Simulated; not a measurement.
# C: one candidate of a structure search, part 2 of 2

Aim: relax a trial structure of C and see where it ends.

DFT PBE, scalar-relativistic, plane waves, PAW. Earlier steps stand in the parts before.

## 4. Full relaxation

The end of the coarse run is made exact in the group found at a tolerance of 0.06 Å and reduced to its primitive cell.

input.yaml reads:

```yaml
crystal:
  lattice:
    - [5.4735132329, 0.0, 0.0]
    - [0.0, 5.4735132329, 0.0]
    - [0.0, 0.0, 3.8684224649]
  atoms:
    - { symbol: C, position: [0.0, 0.6233622053, 0.5] }
    - { symbol: C, position: [0.0, 0.3766377947, 0.5] }
    - { symbol: C, position: [0.3766377947, 0.0, 0.5] }
    - { symbol: C, position: [0.6233622053, 0.0, 0.5] }
    - { symbol: C, position: [0.2073448488, 0.0, 0.2013839724] }
    - { symbol: C, position: [0.7926551512, 0.0, 0.2013839724] }
    - { symbol: C, position: [0.0, 0.2073448488, 0.2013839724] }
    - { symbol: C, position: [0.0, 0.7926551512, 0.2013839724] }
    - { symbol: C, position: [0.7926551512, 0.0, 0.7986160276] }
    - { symbol: C, position: [0.2073448488, 0.0, 0.7986160276] }
    - { symbol: C, position: [0.0, 0.7926551512, 0.7986160276] }
    - { symbol: C, position: [0.0, 0.2073448488, 0.7986160276] }
basis:
  ecutwfc: 420
kpoints:
  mp_grid: { grid: [6, 6, 8] }
hamiltonian:
  xc: pbe
scf:
  occupations: { method: gaussian, width: 0.02 }
output:
  forces: true
  stress: true
  eigenvalues: true
relax:
  adjacent_minimum: "off"
  f_tol: 0.01
  max_steps: 80
  cell: { stress_tol: 0.05 }
```

On the command line:

```console
$ dft run input.yaml --threads 1 --pin off --max-ram 2560MiB --backend cpu --events-out ev --progress --plain --runs-dir out
```

Standard output:

```text
Warning: RAYON_NUM_THREADS=1 ignored (pool sized by the plan → 1); use --threads N
Engine: dft, aarch64-unknown-linux-gnu
Pseudopotentials: kind: paw
Pseudopotential: C, paw, valence charge 4, recommended cutoff 420 eV (normal), C.paw
Functional definition: PBE
  parameter kappa = 0.804
  parameter beta = 0.06672455060314922
  exchange = pbe_x(kappa = kappa, mu = beta*pi^2/3)
  correlation = pbe_c(beta = beta)
Crystal: 12 atoms, lattice volume = 115.895 Å³
Basis set: ecut = 420 eV, 2273 PW (Γ), exchange–correlation on 80×80×54 points (8 copies of the dense FFT grid, shifted against one another)
Bands: 36, of which v1, the nominal top of the filled ones, is band 24 counted from 1 (23 counted from 0)
Symmetry: 16 space group operations
Space group: P4/mmm (ITA 123), of the structure as read, at distance tolerance 4.9e-5 Å
k-points: 50 of 288
Non-local potential: C, projectors of the file, l = 0: 2, l = 1: 2, l = 2: 1
PAW form: soft (Blöchl's): semilocal exchange-correlation on the pseudo side does not see the compensation charge
PAW one-centre angular grid: C, 110 points (default); XC on 64 Gauss nodes
Initial density: superposition of atomic densities (neutral atoms: chi_scale 0, normalization atom), corrected by the library's trained network
Initial wavefunctions: pseudopotential atomic-orbital guess
Functional: x = pbe(κ = 0.804, μ = 0.2195149727645171), c = pbe(β = 0.06672455060314922)
SCF iter   1: F=—  HF=-3002.364935 eV  |F-HF|=—  |Δ(HF+E_count)|=         —  Δρ=1.17e-2  dr2=1.85e-1  ethr=1.77e-3  ⟨swp⟩=7.1  Hψ=8623  notcnv=0  defer=55
preconditioner: auto → Resta (q_TF=auto, 2.356 Å⁻¹)  ε∞=3.6  [insulator: Δε(μ)=0.812 eV  Ē_g=14.863 eV  σ=0.020 eV  W_gap=1.00  n_scr=30 (ndim 8)  ℏωp=23.9 eV  f_vac=0.203  D(μ)=0.00/eV (n_scr^D=0)  ε∞_Penn≈3.6]
SCF iter   2: F=—  HF=-3002.327340 eV  |F-HF|=—  |Δ(HF+E_count)|=   3.76e-2  Δρ=5.87e-3  dr2=4.29e-2  ethr=3.86e-4  ⟨swp⟩=3.0  Hψ=3156  notcnv=0  defer=307
SCF iter   3: F=—  HF=-3002.320726 eV  |F-HF|=—  |Δ(HF+E_count)|=   6.61e-3  Δρ=1.32e-3  dr2=2.53e-3  ethr=8.94e-5  ⟨swp⟩=2.1  Hψ=2795  notcnv=0  defer=307
SCF iter   4: F=—  HF=-3002.321184 eV  |F-HF|=—  |Δ(HF+E_count)|=   4.58e-4  Δρ=4.22e-4  dr2=4.43e-4  ethr=5.26e-6  ⟨swp⟩=2.2  Hψ=2593  notcnv=0  defer=307
SCF iter   5: F=—  HF=-3002.321384 eV  |F-HF|=—  |Δ(HF+E_count)|=   2.00e-4  Δρ=1.07e-4  dr2=3.11e-5  ethr=9.22e-7  ⟨swp⟩=2.9  Hψ=2629  notcnv=0  defer=307
SCF iter   6: F=—  HF=-3002.321413 eV  |F-HF|=—  |Δ(HF+E_count)|=   2.87e-5  Δρ=2.77e-5  dr2=1.46e-6  ethr=6.49e-8  ⟨swp⟩=2.5  Hψ=2832  notcnv=0  defer=307
SCF iter   7: F=-3002.321415 eV  HF=-3002.321415 eV  |F-HF|=2.09e-7  |Δ(HF+E_count)|=   2.73e-6  Δρ=6.36e-6  dr2=5.82e-8  ethr=2.08e-10  ⟨swp⟩=12.5  Hψ=10979  notcnv=0
SCF 1 converged in 7 iterations: F = -3002.321415 eV  dr2 = 5.82e-8
relax step   1: F+E_penalty+E_count = -3002.32141547 eV  Δ(F+E_penalty+E_count) = +0.000e0 eV  max|allowed force component| = 1.698e-2 eV/Å  Δτ_max = 0.0000 Å  P = +0.022 GPa  Ω = 115.895 Å³  (7 SCF iters, dr2 threshold 1.00e-7 eV, accepted)
Crystal: 12 atoms, lattice volume = 115.910 Å³
Initial density: handed on by an earlier stage of this run
Initial wavefunctions: those handed on with the density
iter 1 solved again at ethr=6.30e-9 eV; its pass at ethr=3.10e-3 eV (dr2=3.02e-6 eV) is discarded
SCF iter   1: F=—  HF=-3002.321394 eV  |F-HF|=—  |Δ(HF+E_count)|=         —  Δρ=5.84e-5  dr2=3.18e-6  ethr=6.30e-9  ⟨swp⟩=2.8  Hψ=7377  notcnv=0
preconditioner: auto → Resta (q_TF=auto, 2.355 Å⁻¹)  ε∞=3.6  [insulator: Δε(μ)=0.766 eV  Ē_g=14.802 eV  σ=0.020 eV  W_gap=1.00  n_scr=30 (ndim 8)  ℏωp=23.9 eV  f_vac=0.213  D(μ)=0.00/eV (n_scr^D=0)  ε∞_Penn≈3.6]
SCF iter   2: F=—  HF=-3002.321388 eV  |F-HF|=—  |Δ(HF+E_count)|=   6.28e-6  Δρ=2.73e-5  dr2=6.12e-7  ethr=6.30e-9  ⟨swp⟩=2.6  Hψ=2888  notcnv=0
SCF iter   3: F=—  HF=-3002.321388 eV  |F-HF|=—  |Δ(HF+E_count)|=   1.79e-9  Δρ=4.71e-6  dr2=2.93e-8  ethr=1.28e-9  ⟨swp⟩=2.0  Hψ=2632  notcnv=0
SCF iter   4: F=-3002.321388 eV  HF=-3002.321388 eV  |F-HF|=2.73e-10  |Δ(HF+E_count)|=   1.58e-8  Δρ=1.47e-6  dr2=4.22e-9  ethr=3.75e-11  ⟨swp⟩=6.8  Hψ=7997  notcnv=0
SCF 2 converged in 4 iterations: F = -3002.321388 eV  dr2 = 4.22e-9
relax step   2: F+E_penalty+E_count = -3002.32138817 eV  Δ(F+E_penalty+E_count) = +2.730e-5 eV  max|allowed force component| = 6.535e-3 eV/Å  Δτ_max = 0.0002 Å  P = +0.009 GPa  Ω = 115.910 Å³  energy of the carried Pulay correction = -4.752e-5 eV  (4 SCF iters, dr2 threshold 1.80e-8 eV, accepted)
Initial wavefunctions: pseudopotential atomic-orbital guess (no wavefunctions were taken with the density)
iter 1 solved again at ethr=4.37e-7 eV; its pass at ethr=3.10e-3 eV (dr2=2.10e-4 eV) is discarded
SCF iter   1: F=—  HF=-3002.321402 eV  |F-HF|=—  |Δ(HF+E_count)|=         —  Δρ=2.79e-6  dr2=8.31e-9  ethr=4.37e-7  ⟨swp⟩=4.2  Hψ=14245  notcnv=0
eigensolver tolerance schedule: the retry pair's looser diagonalisation over-reported the residual by 25215.39 of it (diagonalisation noise at an unbounded share of the residual, at the tolerance the schedule requests for it); recorded, not acted on — ethr = c·dr2/N_el stays at c = 1.0e-1
preconditioner: auto → Resta (q_TF=auto, 2.355 Å⁻¹)  ε∞=3.6  [insulator: Δε(μ)=0.766 eV  Ē_g=14.803 eV  σ=0.020 eV  W_gap=1.00  n_scr=30 (ndim 8)  ℏωp=23.9 eV  f_vac=0.213  D(μ)=0.00/eV (n_scr^D=0)  ε∞_Penn≈3.6]
SCF iter   2: F=—  HF=-3002.321397 eV  |F-HF|=—  |Δ(HF+E_count)|=   5.41e-6  Δρ=1.08e-6  dr2=1.32e-9  ethr=1.73e-11  ⟨swp⟩=3.9  Hψ=4651  notcnv=0
SCF iter   3: F=—  HF=-3002.321397 eV  |F-HF|=—  |Δ(HF+E_count)|=   1.03e-9  Δρ=4.80e-7  dr2=4.34e-10  ethr=2.75e-12  ⟨swp⟩=1.8  Hψ=1996  notcnv=0
SCF iter   4: F=-3002.321397 eV  HF=-3002.321397 eV  |F-HF|=1.00e-11  |Δ(HF+E_count)|=  1.77e-10  Δρ=1.56e-7  dr2=1.86e-11  ethr=1.00e-12  ⟨swp⟩=4.8  Hψ=7963  notcnv=0
SCF 3 converged in 4 iterations: F = -3002.321397 eV  dr2 = 1.86e-11
relax step   3: F+E_penalty+E_count = -3002.32139687 eV  Δ(F+E_penalty+E_count) = -8.695e-6 eV  max|allowed force component| = 6.541e-3 eV/Å  Δτ_max = 0.0000 Å  P = +0.010 GPa  Ω = 115.910 Å³  stress off target by 4.53e-2 GPa  SCF on the basis re-selected at this cell (its energy is not comparable with the rows above)  (4 SCF iters)
basis re-selected at this cell: Δ(F+E_penalty+E_count) = -8.695e-6 eV, ΔP = +0.001 GPa vs the last step (what re-selecting the basis moved, of the pressure what is left beyond the Pulay correction that the steps carried, after the strain that the cell walked since its last selection, with what the two solves' SCF thresholds leave and, on support functions, any second-order correction that the steps lacked; it is no measure of the basis error at this ecutwfc). This SCF's stress stands 4.53e-2 GPa from its target on what of the cell is left free (relax.cell.stress_tol is 5.00e-2 GPa) and its largest allowed force component is 6.54e-3 eV/Å (relax.f_tol is 1.00e-2 eV/Å): within both
SCF converged after 4 iterations
Free energy (F): -3002.321397 eV
Harris-Foulkes:  -3002.321397 eV  (|F-HF|=1.00e-11)
Internal energy: -3002.321397 eV  (E = F + TS)
E sigma→0 (E₀):  -3002.321397 eV
Fermi energy:    6.777440 eV
--- Per-component energies (eV) ---
  E_band       = -131.912426
  E_kinetic    = 1088.649028
  E_local      = -2869.434861  (includes V_loc(G=0)·N_el)
  E_nonlocal   = 323.114602
  E_hartree    = 1059.433632
  E_xc         = -576.540157
  E_vxc        = -714.361596  (∫ρ·V_xc dr)
  E_paw        = -1189.771814  (= ΣΔE_a)
  E_vpaw       = -78.747020  (= ΣTr[D̂ρ^β])
  E_aug_tail   = 0.000093  (compensation charges beyond the density's cutoff)
  E_ewald      = -837.771919
  E_smearing   = -0.000000  (= −TS)
  E_closure    = -0.000000  (closes the sum)
  Σ components = -3002.321397   (vs F -3002.321397, Δ=0.00e0)
--- Forces (eV/Å), atoms counted from 1 ---
  atom   1  C     -0.00000000     0.00388992     0.00000000
  atom   2  C      0.00000000    -0.00388992     0.00000000
  atom   3  C     -0.00388992    -0.00000000     0.00000000
  atom   4  C      0.00388992     0.00000000     0.00000000
  atom   5  C      0.00342762    -0.00000000     0.00654097
  atom   6  C     -0.00342762     0.00000000     0.00654097
  atom   7  C      0.00000000     0.00342762     0.00654097
  atom   8  C     -0.00000000    -0.00342762     0.00654097
  atom   9  C     -0.00342762     0.00000000    -0.00654097
  atom  10  C      0.00342762    -0.00000000    -0.00654097
  atom  11  C     -0.00000000    -0.00342762    -0.00654097
  atom  12  C      0.00000000     0.00342762    -0.00654097
  max |Σ_I F_I| component: 5.85e-17 eV/Å
--- Stress (GPa, compression-positive) ---
        0.037592       0.000000       0.000000
        0.000000       0.037592       0.000000
        0.000000       0.000000      -0.045325
  P = ⅓ Tr σ = 0.0100 GPa (0.100 kbar)
--- Band table (eV; the first three rows and the last of 50) ---
  k-point 0: bands = ["-15.0289", "-10.0259", "-10.0259", "-9.9440", "-9.6181", "-7.3557", "-4.9191", "-4.2412", "-4.2412", "-2.6747", "-2.6747", "-2.4356", "-2.3672", "-2.2545", "-1.2826", "-0.5225", "0.1417", "0.8427", "0.8427", "3.4381", "3.8681", "3.8681", "4.4420", "4.4420", "8.4396", "9.0311", "10.1241", "11.1548", "11.1548", "11.8645", "13.5605", "14.3563", "14.4562", "14.4562", "14.7137", "14.8466"]
  k-point 1: bands = ["-14.9256", "-10.0247", "-9.9160", "-9.9160", "-9.8916", "-7.4215", "-5.0483", "-5.0483", "-4.2951", "-3.1886", "-2.2509", "-1.8816", "-1.8796", "-1.8796", "-1.8084", "-0.0278", "0.6051", "1.0212", "1.0212", "3.0132", "3.6521", "3.6521", "4.5263", "4.5263", "8.5118", "9.4488", "10.2531", "10.9073", "10.9073", "11.8454", "13.3331", "13.6578", "14.2796", "14.2796", "14.3344", "15.1734"]
  k-point 2: bands = ["-14.6268", "-10.9297", "-9.7552", "-9.5879", "-9.5879", "-7.3604", "-6.2442", "-6.2442", "-4.0677", "-3.4613", "-2.0280", "-1.9157", "-1.7311", "-0.7712", "-0.7712", "0.5093", "1.4722", "1.4722", "1.5426", "2.0768", "3.2466", "3.2466", "4.6530", "4.6530", "8.7031", "10.3194", "10.4054", "10.4054", "10.5461", "11.5847", "11.9564", "13.0849", "13.4917", "13.4917", "14.1584", "14.6317"]
  k-point 49: bands = ["-13.8365", "-11.5875", "-10.4393", "-10.4393", "-8.6274", "-8.6274", "-5.9303", "-4.1939", "-4.1939", "-3.2643", "-2.3959", "-1.8588", "-1.5267", "-1.5267", "-1.2746", "-0.8700", "0.4294", "3.2546", "3.3525", "3.3525", "3.4573", "3.4573", "4.0677", "6.3945", "8.8472", "8.8472", "9.0679", "10.6178", "10.6178", "11.6563", "11.6563", "12.1211", "12.2096", "13.9705", "14.4348", "14.4348"]
--- Relaxed structure (2 steps of the walk, 2 accepted, 1 SCFs on fresh bases) ---
  F+E_penalty+E_count = -3002.32139687 eV   max|allowed force component| = 6.541e-3 eV/Å   (the final SCF, on the basis selected at the relaxed cell)
  cell:  # Å, volume = 115.9096 Å³
    - [5.474134437508395, -1.351339883933135e-35, 0.0]
    - [-1.351339883933135e-35, 5.474134437508395, 0.0]
    - [0.0, 0.0, 3.8680172593659226]
  atoms:
    - { symbol: C, position: [-2.0633498357459186e-22, 0.6233561309203605, 0.5] }
    - { symbol: C, position: [-2.0633498357459182e-22, 0.3766438690796395, 0.5] }
    - { symbol: C, position: [0.3766438690796395, -2.0633498357459203e-22, 0.5] }
    - { symbol: C, position: [0.6233561309203605, -2.0633498357459205e-22, 0.5] }
    - { symbol: C, position: [0.20733216843565352, -2.0633498357459203e-22, 0.20143118531241858] }
    - { symbol: C, position: [0.7926678315643464, -2.0633498357459205e-22, 0.20143118531241858] }
    - { symbol: C, position: [-2.0633498357459292e-22, 0.20733216843565352, 0.20143118531241858] }
    - { symbol: C, position: [-2.0633498357459266e-22, 0.7926678315643464, 0.20143118531241858] }
    - { symbol: C, position: [0.7926678315643464, -2.063349835745915e-22, 0.7985688146875815] }
    - { symbol: C, position: [0.20733216843565352, -2.0633498357459203e-22, 0.7985688146875815] }
    - { symbol: C, position: [-2.0633498357459295e-22, 0.7926678315643464, 0.7985688146875815] }
    - { symbol: C, position: [-2.063349835745932e-22, 0.20733216843565352, 0.7985688146875815] }
```

Wall time 42 s (1 thread of Arm Neoverse V1, shared host); peak memory 0.44 GiB.

The steps of the relaxation:

```csv
step,energy from step 1 (eV/cell),largest force component (eV/Å),pressure (GPa),volume (Å³)
1,0.0000,0.0170,0.02,115.90
2,0.0000,0.0065,0.01,115.91
3,0.0000,0.0065,0.01,115.91
```

Step 1 is the start. Step 3 repeats the geometry before it on a plane-wave basis chosen anew for that cell, so its energy need not be comparable with the rows above.

|  | before | after | change |
| --- | --- | --- | --- |
| a (Å) | 5.474 | 5.474 | 0.0 % |
| b (Å) | 5.474 | 5.474 | 0.0 % |
| c (Å) | 3.868 | 3.868 | 0.0 % |
| volume (Å³/atom) | 9.66 | 9.66 | 0.0 % |
| shortest distance (Å) | 1.350 | 1.351 | 0.0 % |
| space group (0.01 Å) | P4/mmm | P4/mmm | same |

The run keeps the 16 symmetry operations of the start, so it could not have lowered the symmetry.

## 5. Outcome

This closing draws on all 2 parts. Changes of volume or cell count from the first structure of part 1.

```
                              quantity                                                                      value
symmetry at the end (tolerance 0.02 Å)                                               space group P4/mmm (No. 123)
                     conventional cell  a = 5.474 Å, b = 5.474 Å, c = 3.868 Å, α = 90.00°, β = 90.00°, γ = 90.00°
                                volume                                                               9.66 Å³/atom
        energy over the standard state                                                              +0.75 eV/atom
                       gap on the mesh                                                                    0.77 eV
```

The symmetry goes from space group P4/m (No. 83) to space group P4/mmm (No. 123), and the volume per atom grows by 17.6 % from the first guess. It lies above the element's standard state, so it is metastable at best. No finished test with a distortion of lower symmetry is shown, so the end may be a saddle point.
